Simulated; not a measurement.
# WTeS: the cost of one run

Program: an electronic-structure code. Level of theory: DFT LDA+U (U_eff = 4 eV on W d), plane waves, PAW, no spin–orbit coupling unless a run says so. These are calculated values, not measurements.

## (1) Starting point

It takes space group P3m1 (No. 156, trigonal). Conventional cell: a = 3.360 Å, b = 3.360 Å, c = 23.969 Å, α = 90.00°, β = 90.00°, γ = 120.00°. S (site symmetry 3m) is surrounded by 3 W at 2.46 Å. Around Te (site symmetry 3m) lie 3 W at 2.72 Å. W (site symmetry 3m) has 6 S at 2.46 Å as nearest neighbours. Around W (site symmetry 3m) lie 6 Te at 2.72 Å.

Structure file:

```cif
data_structure
_symmetry_space_group_name_H-M 'P 1'
_symmetry_Int_Tables_number 1
_cell_length_a 3.3597
_cell_length_b 3.3597
_cell_length_c 23.9689
_cell_angle_alpha 90.000
_cell_angle_beta 90.000
_cell_angle_gamma 120.000
_cell_volume 234.30
loop_
_atom_site_label
_atom_site_type_symbol
_atom_site_fract_x
_atom_site_fract_y
_atom_site_fract_z
_atom_site_occupancy
S1 S 0.66667 0.33333 0.08709 1
S2 S 0.66667 0.33333 0.21379 1
Te1 Te 0.33333 0.66667 0.53077 1
Te2 Te 0.33333 0.66667 0.37207 1
W1 W 0.33333 0.66667 0.15044 1
W2 W 0.66667 0.33333 0.45144 1
```

Magnetic order typed: ferromagnetic.

## (2) From atoms, symmetry kept, no search

input.yaml

```yaml
crystal:
  lattice:
    - [3.35967334, 0.0, 0.0]
    - [-1.67983667, 2.90956246, 0.0]
    - [0.0, 0.0, 23.96887969]
  atoms:
    - { symbol: S, position: [0.6666666667, 0.3333333333, 0.087087] }
    - { symbol: S, position: [0.6666666667, 0.3333333333, 0.213792] }
    - { symbol: Te, position: [0.3333333333, 0.6666666667, 0.530771] }
    - { symbol: Te, position: [0.3333333333, 0.6666666667, 0.372075] }
    - { symbol: W, position: [0.3333333333, 0.6666666667, 0.150435], spin: 2.0 }
    - { symbol: W, position: [0.6666666667, 0.3333333333, 0.451445], spin: 2.0 }
basis:
  ecutwfc: 420
  ecutrho_ratio: 4
kpoints:
  mp_grid: { grid: [6, 6, 1] }
hamiltonian:
  xc: lda
  hubbard:
    sites: [{ site: 4, l: d, u_eff: 4.0 }, { site: 5, l: d, u_eff: 4.0 }]
scf:
  occupations: { method: gaussian, width: 0.05 }
  lower_state_search: "off"
  max_iter: 150
output:
  forces: true
  stress: true
  eigenvalues: true
  populations: true
  hubbard: { sites: [{ site: 4, l: d }, { site: 5, l: d }] }
magnetization:
  spin_polarized: true
```

Command:

```sh
$ dft run input.yaml --threads 4 --pin off --max-ram 6144MiB --backend cpu --events-out ev --progress --plain --runs-dir out
```

Q: Estimate wall time and peak memory on 4 threads of Arm Neoverse V1, shared host.

About 11 s, with a peak of 0.65 GiB.
